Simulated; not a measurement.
A relaxation computed with an electronic-structure code, from input to last step.

```yaml
crystal:
  lattice:
    - [4.0862121145, 0.0, 0.0]
    - [-2.0431060572, 3.5387634964, 0.0]
    - [0.0, 0.0, 6.3574822999]
  atoms:
    - { symbol: Zr, position: [0.3333333333, 0.6666666667, 0.245] }
    - { symbol: Zr, position: [0.6666666667, 0.3333333333, 0.755] }
    - { symbol: Al, position: [0.0, 0.0, 0.0] }
    - { symbol: Al, position: [0.3333333333, 0.6666666667, 0.645] }
    - { symbol: Al, position: [0.6666666667, 0.3333333333, 0.355] }
basis:
  ecutwfc: 420
kpoints:
  mp_grid: { grid: [6, 6, 4] }
hamiltonian:
  xc: pbe
scf:
  occupations: { method: gaussian, width: 0.1 }
  lower_state_search: "off"
output:
  forces: true
  stress: true
  eigenvalues: true
relax:
  adjacent_minimum: "off"
  f_tol: 0.04
  max_steps: 70
  cell: { stress_tol: 0.4 }
```

```bash
dft run input.yaml --threads 1 --pin off --max-ram 2560MiB --backend cpu --events-out ev --progress --plain --runs-dir out
```

These are results of DFT PBE, scalar-relativistic, plane waves, PAW, not measurements.

Of 11 frames 9 are shown, positions in Å and forces in eV/Å; the SCF threshold varies from step to step. Steps run on the plane waves of an earlier cell, with a Pulay correction in the pressure. The basis is chosen afresh for the last frame, the zero of the energies, and at times for earlier ones too; energy and pressure step there, also at an unchanged geometry. Here that happened at step 9 (-4 meV/atom, 0.2 GPa); the frames before carry an error of that size.

```xyz
5
Lattice="4.0862 0.0000 0.0000 -2.0431 3.5388 0.0000 0.0000 0.0000 6.3575" Properties=species:S:1:pos:R:3:forces:R:3 pbc="T T T" step=1 free_energy_over_end_meV_per_atom=735.32 pressure_GPa=20.99
Zr    0.0000    2.3592    1.5576    0.0000    0.0000   -3.5163
Zr    2.0431    1.1796    4.7999    0.0000    0.0000    3.5163
Al    0.0000    0.0000    0.0000    0.0000    0.0000    0.0000
Al    0.0000    2.3592    4.1006    0.0000    0.0000   -0.0177
Al    2.0431    1.1796    2.2569    0.0000    0.0000    0.0177
5
Lattice="4.2852 0.0000 0.0000 -2.1426 3.7111 0.0000 0.0000 0.0000 6.2867" Properties=species:S:1:pos:R:3:forces:R:3 pbc="T T T" step=2 free_energy_over_end_meV_per_atom=329.00 pressure_GPa=7.86
Zr    0.0000    2.4741    1.3622    0.0000    0.0000   -1.7802
Zr    2.1426    1.2370    4.9245    0.0000    0.0000    1.7802
Al    0.0000    0.0000    0.0000    0.0000    0.0000    0.0000
Al    0.0000    2.4741    4.0784    0.0000    0.0000   -0.1148
Al    2.1426    1.2370    2.2083    0.0000    0.0000    0.1148
5
Lattice="4.4381 0.0000 0.0000 -2.2190 3.8435 0.0000 0.0000 0.0000 5.9757" Properties=species:S:1:pos:R:3:forces:R:3 pbc="T T T" step=3 free_energy_over_end_meV_per_atom=104.12 pressure_GPa=3.91
Zr    0.0000    2.5623    1.1390    0.0000    0.0000   -1.1796
Zr    2.2190    1.2812    4.8368    0.0000    0.0000    1.1796
Al    0.0000    0.0000    0.0000    0.0000    0.0000    0.0000
Al    0.0000    2.5623    3.9018    0.0000    0.0000    0.0642
Al    2.2190    1.2812    2.0739    0.0000    0.0000   -0.0642
5
Lattice="4.5676 0.0000 0.0000 -2.2838 3.9557 0.0000 0.0000 0.0000 5.6651" Properties=species:S:1:pos:R:3:forces:R:3 pbc="T T T" step=4 free_energy_over_end_meV_per_atom=26.54 pressure_GPa=4.46
Zr    0.0000    2.6371    0.9422    0.0000    0.0000    0.2890
Zr    2.2838    1.3186    4.7229    0.0000    0.0000   -0.2890
Al    0.0000    0.0000    0.0000    0.0000    0.0000    0.0000
Al    0.0000    2.6371    3.7354    0.0000    0.0000   -0.5391
Al    2.2838    1.3186    1.9296    0.0000    0.0000    0.5391
5
Lattice="4.6188 0.0000 0.0000 -2.3094 4.0000 0.0000 0.0000 0.0000 5.7160" Properties=species:S:1:pos:R:3:forces:R:3 pbc="T T T" step=5 free_energy_over_end_meV_per_atom=12.08 pressure_GPa=1.17
Zr    0.0000    2.6667    0.9725    0.0000    0.0000   -0.2763
Zr    2.3094    1.3333    4.7435    0.0000    0.0000    0.2763
Al    0.0000    0.0000    0.0000    0.0000    0.0000    0.0000
Al    0.0000    2.6667    3.7403    0.0000    0.0000   -0.0674
Al    2.3094    1.3333    1.9757    0.0000    0.0000    0.0674
5
Lattice="4.6307 0.0000 0.0000 -2.3153 4.0103 0.0000 0.0000 0.0000 5.8140" Properties=species:S:1:pos:R:3:forces:R:3 pbc="T T T" step=7 free_energy_over_end_meV_per_atom=4.43 pressure_GPa=0.02
Zr    0.0000    2.6735    0.8982    0.0000    0.0000    0.0437
Zr    2.3153    1.3368    4.9158    0.0000    0.0000   -0.0437
Al    0.0000    0.0000    0.0000    0.0000    0.0000    0.0000
Al    0.0000    2.6735    3.7124    0.0000    0.0000    0.0390
Al    2.3153    1.3368    2.1016    0.0000    0.0000   -0.0390
5
Lattice="4.6224 0.0000 0.0000 -2.3112 4.0031 0.0000 0.0000 0.0000 5.8251" Properties=species:S:1:pos:R:3:forces:R:3 pbc="T T T" step=8 free_energy_over_end_meV_per_atom=4.28 pressure_GPa=0.00
Zr    0.0000    2.6688    0.9119    0.0000    0.0000   -0.0132
Zr    2.3112    1.3344    4.9133    0.0000    0.0000    0.0132
Al    0.0000    0.0000    0.0000    0.0000    0.0000    0.0000
Al    0.0000    2.6688    3.7314    0.0000    0.0000   -0.0140
Al    2.3112    1.3344    2.0937    0.0000    0.0000    0.0140
5
Lattice="4.6224 0.0000 0.0000 -2.3112 4.0031 0.0000 0.0000 0.0000 5.8251" Properties=species:S:1:pos:R:3:forces:R:3 pbc="T T T" step=9 free_energy_over_end_meV_per_atom=0.18 pressure_GPa=0.19
Zr    0.0000    2.6688    0.9119    0.0000    0.0000   -0.0120
Zr    2.3112    1.3344    4.9133    0.0000    0.0000    0.0120
Al    0.0000    0.0000    0.0000    0.0000    0.0000    0.0000
Al    0.0000    2.6688    3.7314    0.0000    0.0000   -0.0166
Al    2.3112    1.3344    2.0937    0.0000    0.0000    0.0166
5
Lattice="4.6338 0.0000 0.0000 -2.3169 4.0130 0.0000 0.0000 0.0000 5.8147" Properties=species:S:1:pos:R:3:forces:R:3 pbc="T T T" step=11 free_energy_over_end_meV_per_atom=0.00 pressure_GPa=0.00
Zr    0.0000    2.6753    0.9076    0.0000    0.0000   -0.0021
Zr    2.3169    1.3377    4.9071    0.0000    0.0000    0.0021
Al    0.0000    0.0000    0.0000    0.0000    0.0000    0.0000
Al    0.0000    2.6753    3.7240    0.0000    0.0000    0.0028
Al    2.3169    1.3377    2.0907    0.0000    0.0000   -0.0028
```

The start puts this composition into another compound's structure type, which needn't suit it. At the end the space group is P-3m1 (tolerance 0.05 Å).

The run took 27 s on 1 thread of Intel(R) Xeon(R) CPU @ 2.80GHz (Skylake/Cascade Lake), with other jobs on the host, peak memory 0.44 GiB.

The k mesh is coarse.